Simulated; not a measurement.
Computed with DFT PBE, scalar-relativistic, plane waves, PAW. Settings: cutoff 420 eV, Γ-centred meshes spaced at most about 0.3 Å⁻¹, and about 0.25 Å⁻¹ or finer for metals (2π included), Gaussian smearing. No spin polarisation.

Each guess is relaxed in cell and atoms at zero pressure, on a coarse mesh first where it starts far from rest and then on a converged one. The steps can't lower the symmetry of the start, but it can rise. Energies are static (0 K, no zero-point motion).

Two unrelaxed guesses for GeOs₄:

A.

```cif
data_structure
_symmetry_space_group_name_H-M 'P-6m2'
_symmetry_Int_Tables_number 187
_cell_length_a 4.5565
_cell_length_b 4.5565
_cell_length_c 4.3641
_cell_angle_alpha 90.000
_cell_angle_beta 90.000
_cell_angle_gamma 120.000
_cell_volume 78.47
loop_
_atom_site_label
_atom_site_type_symbol
_atom_site_symmetry_multiplicity
_atom_site_Wyckoff_symbol
_atom_site_fract_x
_atom_site_fract_y
_atom_site_fract_z
_atom_site_occupancy
Ge1 Ge 1 b 0.00000 0.00000 0.50000 1
Os1 Os 1 f 0.66667 0.33333 0.50000 1
Os2 Os 1 d 0.33333 0.66667 0.50000 1
Os3 Os 1 e 0.66667 0.33333 0.00000 1
Os4 Os 1 a 0.00000 0.00000 0.00000 1
```

B.

```cif
data_structure
_symmetry_space_group_name_H-M 'Im-3m'
_symmetry_Int_Tables_number 229
_cell_length_a 5.3280
_cell_length_b 5.3280
_cell_length_c 5.3280
_cell_angle_alpha 90.000
_cell_angle_beta 90.000
_cell_angle_gamma 90.000
_cell_volume 151.25
loop_
_atom_site_label
_atom_site_type_symbol
_atom_site_symmetry_multiplicity
_atom_site_Wyckoff_symbol
_atom_site_fract_x
_atom_site_fract_y
_atom_site_fract_z
_atom_site_occupancy
Ge1 Ge 2 a 0.00000 0.00000 0.00000 1
Os1 Os 8 c 0.25000 0.25000 0.25000 1
```

Question: Which guess leads to the lower structure, and by how much?

Answer: A ends lower, by 215 meV/atom. A: P-6m2 at 15.7 Å³/atom → P-6m2 at 17.4 Å³/atom; B: Im-3m at 15.1 Å³/atom → Im-3m at 17.3 Å³/atom. Counting Os atoms around Ge (those within 1.25 times the shortest such distance or 1.15 times the sum of covalent radii), the end of A and the end of B both have Ge 8. End of A. Conventional cell: a = 4.447 Å, c = 5.069 Å. Around Ge lie 8 Os at 2.53–2.57 Å; Os on its first site has 5 Os at 2.53–2.57 Å and 3 Ge at 2.57 Å; around Os on its second site lie 3 Os at 2.57 Å and 3 Ge at 2.57 Å; 2 more sites not described. End of B. Conventional cell: a = 5.568 Å. Around Ge lie 8 Os at 2.41 Å; Os has 2 Ge at 2.41 Å and 6 Os at 2.78 Å.

Ends held by symmetry can be saddle points. Even the lowest of the cells shown lies +1.34 eV/atom against the elements. These runs have no spin–orbit coupling, which can matter for Os. Some candidate types were left out of the draw beforehand, so a known form may be missing.
